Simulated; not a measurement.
# Si3Ni2Pt: rattling a relaxed structure

The cell was found from a structure generator's guess, not taken from experiment.

Theory: DFT PBE, scalar-relativistic, plane waves, PAW. Settings: cutoff 420 eV, Γ-centred mesh 12×4×8 on the computed 12-atom cell, Gaussian smearing of 0.10 eV; no spin polarisation.

The cell below (12 atoms, space group Pmmn (No. 59)) is relaxed within its symmetry.

```cif
data_structure
_symmetry_space_group_name_H-M 'P 1'
_symmetry_Int_Tables_number 1
_cell_length_a 3.3214
_cell_length_b 9.5681
_cell_length_c 4.8428
_cell_angle_alpha 90.000
_cell_angle_beta 90.000
_cell_angle_gamma 90.000
_cell_volume 153.90
loop_
_atom_site_label
_atom_site_type_symbol
_atom_site_fract_x
_atom_site_fract_y
_atom_site_fract_z
_atom_site_occupancy
Si1 Si 0.50000 0.67687 0.84412 1
Si2 Si 0.50000 0.00000 0.83622 1
Si3 Si 0.50000 0.32313 0.84412 1
Si4 Si 0.00000 0.50000 0.16378 1
Si5 Si 0.00000 0.82313 0.15588 1
Si6 Si 0.00000 0.17687 0.15588 1
Ni1 Ni 0.50000 0.66720 0.33354 1
Ni2 Ni 0.50000 0.33280 0.33354 1
Ni3 Ni 0.00000 0.83280 0.66646 1
Ni4 Ni 0.00000 0.16720 0.66646 1
Pt1 Pt 0.50000 0.00000 0.33615 1
Pt2 Pt 0.00000 0.50000 0.66385 1
```

For the test it was strained at random (σ = 1.5 % a component), the atoms were moved at random (σ = 0.05 Å), and all was relaxed again on a coarse 6×4×2 mesh (in the run’s order of axes) with 0.20 eV smearing, with no symmetry imposed.

Spin–orbit coupling, which can matter for Pt, is left out. Trial moments died out on the coarse mesh, so the last step has no spin; another magnetic start might hold.

Q: Does it come back?

A: It returns, within 2 meV/atom of the unmoved cell on that mesh and with the same symmetry when read at 0.1 Å. So it is stable against the distortions that fit this cell and that this random move excites. Modes that don't fit the cell aren't tested.

Wall time of the runs with 12 atoms in the input, where recorded: PBE single point (2 runs), 10 to 47 s each; PBE cell relaxation (2 runs), 99 s to 6.1 min each. They ran on 4 threads of Intel Xeon at 2.5 GHz (Skylake/Cascade Lake). Launch command: `dft run input.yaml --threads 4 --pin off --max-ram 8192MiB --backend cpu --events-out ev --progress --plain --runs-dir out`. The times give a sense of scale, and aren't a controlled comparison. The hosts were shared, and the program was a development build.
